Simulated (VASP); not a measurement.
Write the native input for VASP 6.6.1 that does the following.

```yaml
Task: single point
Functional: PBE
Dispersion: D3(BJ)
Potentials_or_basis: VASP PAW PBE potentials, release 64 (Si, H)
Cutoff: 520 eV
k_mesh: 1 × 1 × 1
Occupations: gaussian, width 0.05 eV
Spin: no spin polarisation
Further_INCAR_settings: LREAL = Auto; ALGO = Fast; EDIFF = 1e-07; NBANDS = 148; ISYM = 0
```

The structure of Si49H20 lies in POSCAR:

```
Si49H20                                 
1.0
    7.6805938572      7.6805938572      0.0000000000
   -7.6805938572      7.6805938572      0.0000000000
    0.0000000000      0.0000000000     23.4276500000
  Si              H             
    49    20
Selective dynamics
Direct
     0.6850347753211871    0.3150153620507258    0.4099212245049227   T   T   T
     0.8140879032177110    0.6823086125087277    0.4098382300703891   T   T   T
     0.0494575251793559    0.9506349023477090    0.4285077640363855   T   T   T
     0.3177084997107052    0.1859584836266453    0.4098259411213017   T   T   T
     0.9631238130968058    0.5402075739962406    0.4384004540630693   T   T   T
     0.2057059286441584    0.7942373151416487    0.4273986491909372   T   T   T
     0.4597996088514659    0.0369544983613372    0.4383288289052238   T   T   T
     0.5389886461796347    0.4610317332339369    0.4399435344686304   T   T   T
     0.8742940676429313    0.3902786179083638    0.3774047018451507   T   T   T
     0.8831998782677067    0.8717341930385263    0.3755857088897857   T   T   T
     0.1282945721532796    0.1168451462331367    0.3755792918191057   T   T   T
     0.3878951577929991    0.3768038259019415    0.3780237493416749   T   T   T
     0.1131141077713336    0.6304418437150039    0.3770923177776461   T   T   T
     0.3695882174013053    0.8867855053293532    0.3771076893167191   T   T   T
     0.6097478304385928    0.1257712083642060    0.3773671211172952   T   T   T
     0.6232438279305865    0.6121223210175204    0.3780194747794687   T   T   T
     0.9983259047588422    0.2521937242962217    0.3240126214479823   T   T   T
     0.0023398691174911    0.7497629710350041    0.3120342979164198   T   T   T
     0.2502720302381957    0.9976352078110540    0.3120542980561832   T   T   T
     0.4983655709383502    0.2511443861430550    0.3124586363502078   T   T   T
     0.2487772957848715    0.5012538653114448    0.3252071153485192   T   T   T
     0.4987969907284488    0.7512149379892529    0.3251942676933786   T   T   T
     0.7478451557486639    0.0016983246474418    0.3240102789338180   T   T   T
     0.7489135013979983    0.5016267192348364    0.3124670061406560   T   T   T
     0.8727097548743821    0.1273196906804029    0.2645109319328354   T   T   T
     0.8759723421339466    0.6250436082709732    0.2568148418738093   T   T   T
     0.1236767421996808    0.8763369750730197    0.2556440100232161   T   T   T
     0.3749596711044625    0.1240231953898556    0.2568229284339408   T   T   T
     0.1263147320229854    0.3746381011087764    0.2646403670638181   T   T   T
     0.3730421046711099    0.6269643136816555    0.2651562683753076   T   T   T
     0.6253900744570514    0.8737066722126064    0.2646390366951388   T   T   T
     0.6226138535246601    0.3774239285339028    0.2565868650495125   T   T   T
     0.7503273388271192    0.2496808706979278    0.2025659164868258   T   T   T
     0.7482702343063539    0.7518766274734250    0.2025704303669822   T   T   T
     0.9956412513304532    0.0043678352842831    0.2025008623360582   T   T   T
     0.2481261264791386    0.2517254105190558    0.2025729155474241   T   T   T
     0.0029478006266232    0.4973599072196831    0.2028077289613337   T   T   T
     0.2514418303885252    0.7485577246052693    0.2022933962644554   T   T   T
     0.5026418964912677    0.9970596787290652    0.2028091645486515   T   T   T
     0.4954363101666276    0.5045699992544034    0.2026981231222590   T   T   T
     0.8750000000000000    0.3750000000000000    0.1455075519999980   F   F   F
     0.8750000000000000    0.8750000000000000    0.1455075519999980   F   F   F
     0.1250000000000000    0.1250000000000000    0.1455075519999980   F   F   F
     0.3750000000000000    0.3750000000000000    0.1455075519999980   F   F   F
     0.1250000000000000    0.6250000000000000    0.1455075519999980   F   F   F
     0.3750000000000000    0.8750000000000000    0.1455075519999980   F   F   F
     0.6250000000000000    0.1250000000000000    0.1455075519999980   F   F   F
     0.6250000000000000    0.6250000000000000    0.1455075519999980   F   F   F
     0.2549961241253126    0.7446329117268577    0.5223659146352354   T   T   T
     0.9516281893000027    0.2983718106999973    0.1067115139999970   F   F   F
     0.7983718106999973    0.4516281893000027    0.1067115139999970   F   F   F
     0.9516281893000027    0.7983718106999973    0.1067115139999970   F   F   F
     0.7983718106999973    0.9516281893000027    0.1067115139999970   F   F   F
     0.2016281893000027    0.0483718106999973    0.1067115139999970   F   F   F
     0.0483718106999973    0.2016281893000027    0.1067115139999970   F   F   F
     0.4516281893000027    0.2983718106999973    0.1067115139999970   F   F   F
     0.2983718106999973    0.4516281893000027    0.1067115139999970   F   F   F
     0.2016281893000027    0.5483718106999973    0.1067115139999970   F   F   F
     0.0483718106999973    0.7016281893000027    0.1067115139999970   F   F   F
     0.4516281893000027    0.7983718106999973    0.1067115139999970   F   F   F
     0.2983718106999973    0.9516281893000027    0.1067115139999970   F   F   F
     0.7016281893000027    0.0483718106999973    0.1067115139999970   F   F   F
     0.5483718106999973    0.2016281893000027    0.1067115139999970   F   F   F
     0.7016281893000027    0.5483718106999973    0.1067115139999970   F   F   F
     0.5483718106999973    0.7016281893000027    0.1067115139999970   F   F   F
     0.3854520338611633    0.7799898940680036    0.5344089890010327   T   T   T
     0.1726160207692761    0.8119220591723437    0.5628562295548851   T   T   T
     0.2398751351932268    0.6092900076943980    0.5315903520260601   T   T   T
     0.0124541161723247    0.9876189226059359    0.4878090062739190   T   T   T
```

The cell was built by a generator and needn't be a form met in nature.

The input as run:

INCAR

```
PREC = Accurate
ENCUT = 520
EDIFF = 1E-7
ISMEAR = 0
SIGMA = 0.05
LREAL = Auto
LASPH = True
NELM = 60
ALGO = Fast
ISIF = 2
LWAVE = False
LCHARG = False
GGA = PE
IVDW = 12
NBANDS = 148
ISYM = 0
NCORE = 4
```

KPOINTS

```
regular mesh
0
Gamma
  1 1 1
```

Potentials or basis: VASP PAW PBE potentials, release 64 (Si, H).

Run with:

```console
$ cat potpaw_PBE.64/Si/POTCAR potpaw_PBE.64/H/POTCAR > POTCAR
$ mpirun -np 8 vasp_gam > vasp.out
```

It gave:

```json
{
  "Largest force": "0.359 eV/Å",
  "Band gap on the k mesh": "0.50 eV, direct",
  "Dispersion energy per atom": "-0.186 eV"
}
```

Wall time 2.8 min on 8 MPI ranks on Intel(R) Xeon(R) 6975P-C (Granite Rapids), with other jobs on the host, peak memory 0.4 GiB a rank.
